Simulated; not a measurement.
## Fe₃Co: which magnetic state is lowest?

All numbers below come from DFT r2SCAN, scalar-relativistic, plane waves, PAW.

```cif
data_structure
_symmetry_space_group_name_H-M 'P 1'
_symmetry_Int_Tables_number 1
_cell_length_a 4.0272
_cell_length_b 4.0272
_cell_length_c 4.0272
_cell_angle_alpha 60.000
_cell_angle_beta 60.000
_cell_angle_gamma 60.000
_cell_volume 46.18
loop_
_atom_site_label
_atom_site_type_symbol
_atom_site_fract_x
_atom_site_fract_y
_atom_site_fract_z
_atom_site_occupancy
Fe1 Fe 0.25000 0.25000 0.25000 1
Fe2 Fe 0.75000 0.75000 0.75000 1
Fe3 Fe 0.50000 0.50000 0.50000 1
Co1 Co 0.00000 0.00000 0.00000 1
```

The plane-wave cutoff is 500 eV and the Γ-centred k-mesh is 12×12×12. The occupation rule is Gaussian smearing, 0.1 eV and the list of starting moments (μB, in atom order) is 3 3 3 2. The check for lower electronic states after the SCF is off.

All runs keep this geometry, which isn't relaxed for the lowest state (largest force there 0.000 eV/Å, pressure -2.0 GPa; forces reach 0.97 eV/Å in another state) and needn't be a stable compound; relaxing each order would shift the differences by some 200 meV/atom, going by the pressures and a bulk modulus of about 150 GPa. A propagation vector, in units of the reciprocal vectors, doubles the cell, which takes an equally dense mesh. r2SCAN tends to overstate moments in metals, so a weak moment here may be absent in the real material. Site moments are spin moments in atom-centred spheres that scale with the neighbour distance. The states are those that the runs reached from these starts; a lower one can exist.

**Question.** Order the starts by the energy of the state that they reach, lowest first.
A. no spin
B. ferromagnetic
C. antiferromagnetic, doubled cell, propagation vector (0, 0, 1/2)

**Answer.** B (0.00 meV/atom), C (312 meV/atom), A (1244 meV/atom).

| start | ends | energy above lowest (meV/atom) | site moments (μB) | gap on mesh (eV) | P (GPa) |
| --- | --- | --- | --- | --- | --- |
| no spin | non-magnetic | 1244 | none over 0.05 | metal | -28.1 |
| ferromagnetic | ferromagnetic | 0.00 | Fe +2.88 (×2), Fe +2.63, Co +1.96 | metal | -2.0 |
| antiferromagnetic, doubled cell, propagation vector (0, 0, 1/2) | antiferromagnetic | 312 | Fe +2.84, Fe +2.88, Fe +2.49, Co +1.56 | metal | -0.2 |

Cost: 3 runs of about 7.5 core-minutes in all, on Arm Neoverse V2 (shared hosts).